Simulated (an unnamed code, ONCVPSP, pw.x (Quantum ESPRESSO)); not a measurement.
# Equation-of-state test of one ONCV potential (Li (Z = 3))

```
Element                 : Li (Z = 3)
Generator               : ONCVPSP 4.0.1
Type                    : optimised norm-conserving Vanderbilt (ONCV)
Functional              : LDA (Perdew-Wang 92)
Relativity              : scalar-relativistic
Frozen core             : [He]
Valence charge          : 1
Reference configuration : 2s1
Partial waves           : 2s: rc 3.25 bohr, ncon 4, nbas 7, qcut 2.6 1/bohr, 2 projectors, debl 1.7 Ha; p scattering state at 0.08 Ha: rc 2.45 bohr, ncon 4, nbas 8, qcut 3.8 1/bohr, 2 projectors, debl 1 Ha; d scattering state at 0.17 Ha: rc 2.45 bohr, ncon 3, nbas 7, qcut 4.3 1/bohr, local
Local potential         : the d channel
Core correction         : Teter function, fcfact 2.75, rcfact 1.55
```

Atomic tests: cutoffs needed: 1.8 Ha and 2.7 Ha (the cutoffs (Ha) at which the residual kinetic energy of the hardest occupied pseudo-wave falls to 1 and 0.1 mHa per electron) The cutoffs count occupied waves only; projector 2 of the s channel, the hardest unoccupied one, needs 8 Ha at the loose tolerance.; ghost test: no bound ghost flagged; no localised positive-energy state flagged; largest excitation error: -1.8 meV (all-electron minus pseudo) for 2s0 2p1, out of 2 test configurations.

Crystal test: bcc Li in pw.x 7.5, no spin, 14³ k-points, Fermi–Dirac smearing 0.01 Ry, cutoffs 50/200 Ry. The reference is all-electron LAPW (unnamed code) with the same functional, mesh and smearing; V0 and B0 come from Birch–Murnaghan fits to the pressures at five volumes. Errors are pseudo minus all-electron; Δ is the rms difference of the E(V) curves that follow from these fits, minima aligned, over ±6 % about the mean V0. Mesh and smearing are coarse, so the numbers serve the comparison and aren't converged zero-temperature values; the lattice is a test structure that the element need not adopt.

| V (Å³/atom) | P all-electron (GPa) | P pseudo (GPa) |
| --- | --- | --- |
| 18.133 | 0.82 | 0.76 |
| 18.610 | 0.38 | 0.33 |
| 19.087 | -0.02 | -0.06 |
| 19.564 | -0.37 | -0.40 |
| 20.041 | -0.69 | -0.71 |

All-electron: a0 = 3.366 Å (V0 = 19.06 Å³/atom), B0 = 15.0 GPa.

Pseudopotential: mean pressure error (GPa): -0.04; a0 (Å): 3.363; a0 error (%): -0.09; B0 error (%): -1.2; Δ (meV/atom): 0.2. The largest radius (3.25 bohr) exceeds half the bond length (2.76 bohr), so the spheres overlap, which is one possible source of error among others.

Task: At the middle volume, how do free energy and pressure move when the wave cutoff is lowered (ecutrho kept at four times it)?

Result:

```
cutoff (Ry)  shift of F (meV/atom)  shift of P (GPa)
         22                   +0.1             +0.00
         30                   +0.1             +0.00
         40                   +0.0             +0.00
```

Input at the middle volume:

```
&control
  calculation='scf', prefix='x', pseudo_dir='./', outdir='./tmp', tstress=.true., disk_io='low'
/
&system
  ibrav=0, nat=1, ntyp=1, ecutwfc=50, ecutrho=200, nbnd=7,
  occupations='smearing', smearing='fd', degauss=0.01
/
&electrons
  conv_thr=1e-09, mixing_beta=0.4, electron_maxstep=70
/
ATOMIC_SPECIES
Li 1.0 Li.UPF
CELL_PARAMETERS angstrom
  -1.68354952 1.68354952 1.68354952
  1.68354952 -1.68354952 1.68354952
  1.68354952 1.68354952 -1.68354952
ATOMIC_POSITIONS crystal
Li 0.0000 0.0000 0.0000
K_POINTS automatic
14 14 14 0 0 0
```

```bash
pw.x < Li.scf.in > Li.scf.out
```

Lines of the output:

```
Message from routine setup:
     using ibrav=0 with symmetry is DISCOURAGED, use correct ibrav instead
     lattice parameter (alat)  =       5.5104  a.u.
     unit-cell volume          =     128.8055 (a.u.)^3
     number of electrons       =         1.00
     number of Kohn-Sham states=            7
     kinetic-energy cutoff     =      50.0000  Ry
     charge density cutoff     =     200.0000  Ry
     scf convergence threshold =      1.0E-09
     Exchange-correlation= SLA  PW   NOGX NOGC
     number of k points=   104  Fermi-Dirac smearing, width (Ry)=  0.0100
     iteration #  1     ecut=    50.00 Ry     beta= 0.40
     total energy              =      -0.56932768 Ry
     estimated scf accuracy    <       0.00017883 Ry
     iteration #  2     ecut=    50.00 Ry     beta= 0.40
     total energy              =      -0.56934622 Ry
     estimated scf accuracy    <       0.00006518 Ry
     iteration #  3     ecut=    50.00 Ry     beta= 0.40
     total energy              =      -0.56934643 Ry
     estimated scf accuracy    <          2.1E-09 Ry
     iteration #  4     ecut=    50.00 Ry     beta= 0.40
     the Fermi energy is     0.5391 ev
!    total energy              =      -0.56934644 Ry
     estimated scf accuracy    <          9.6E-10 Ry
     smearing contrib. (-TS)   =      -0.00221680 Ry
     The total energy is F=E-TS. E is the sum of the following terms:
     one-electron contribution =       0.42799742 Ry
     hartree contribution      =       0.00084565 Ry
     xc contribution           =      -0.42402652 Ry
     ewald contribution        =      -0.57194618 Ry
     convergence has been achieved in   4 iterations
          total   stress  (Ry/bohr**3)                   (kbar)     P=       -0.55
```

The run at the middle volume (104 k-points, 4 iterations) took about 4.2 s on one core of a shared host (Intel(R) Xeon(R) Platinum 8375C CPU @ 2.90GHz, 128 threads, 992 GiB, load 67).
